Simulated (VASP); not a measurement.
A run of VASP 6.6.1 is set up as follows.

Contents of INCAR:

```
PREC = Accurate ; ENCUT = 520
EDIFF = 1E-7 ; ISMEAR = 0
SIGMA = 0.1 ; LREAL = F
LASPH = T ; NELM = 120
ALGO = Normal ; ISIF = 3
LWAVE = F ; LCHARG = F
GGA = PE ; IBRION = 2
NSW = 60 ; EDIFFG = -0.005
POTIM = 0.3 ; KPAR = 4
```

Contents of KPOINTS:

```
regular mesh
0
Gamma
  6 6 10
```

File POSCAR:

```
Ti2C                                    
1.0
    5.0305841281      0.0000000000      0.0000000000
   -0.0000000000      5.0305841281      0.0000000000
    0.0000000000      0.0000000000      3.1385285958
  Ti              C             
     4     2
Direct
     0.2013174128615429    0.7986825871384570    0.5000000000000000
     0.7986825871384570    0.2013174128615429    0.5000000000000000
     0.7013174128615430    0.7013174128615430    0.0000000000000000
     0.2986825871384570    0.2986825871384570    0.0000000000000000
     0.0000000000000000    0.0000000000000000    0.0000000000000000
     0.5000000000000000    0.5000000000000000    0.5000000000000000
```

Potentials or basis: VASP PAW PBE potentials, release 64 (Ti_sv, C).

Launch:

```console
$ cat potpaw_PBE.64/Ti_sv/POTCAR potpaw_PBE.64/C/POTCAR > POTCAR
$ mpirun -np 4 vasp_std > vasp.out
```

(1) Estimate the band gap on the k mesh.

Results:

(1) none (metal or under the smearing width).

Caveat: the relaxation stopped at its first step, so nothing moved.

Time and hardware: the PBE cell relaxation behind this (6 atoms in its input) took 74 s (wall time) on 4 MPI ranks of AMD EPYC 7R13 (Zen 3). The host was shared with other jobs, which can slow a run.
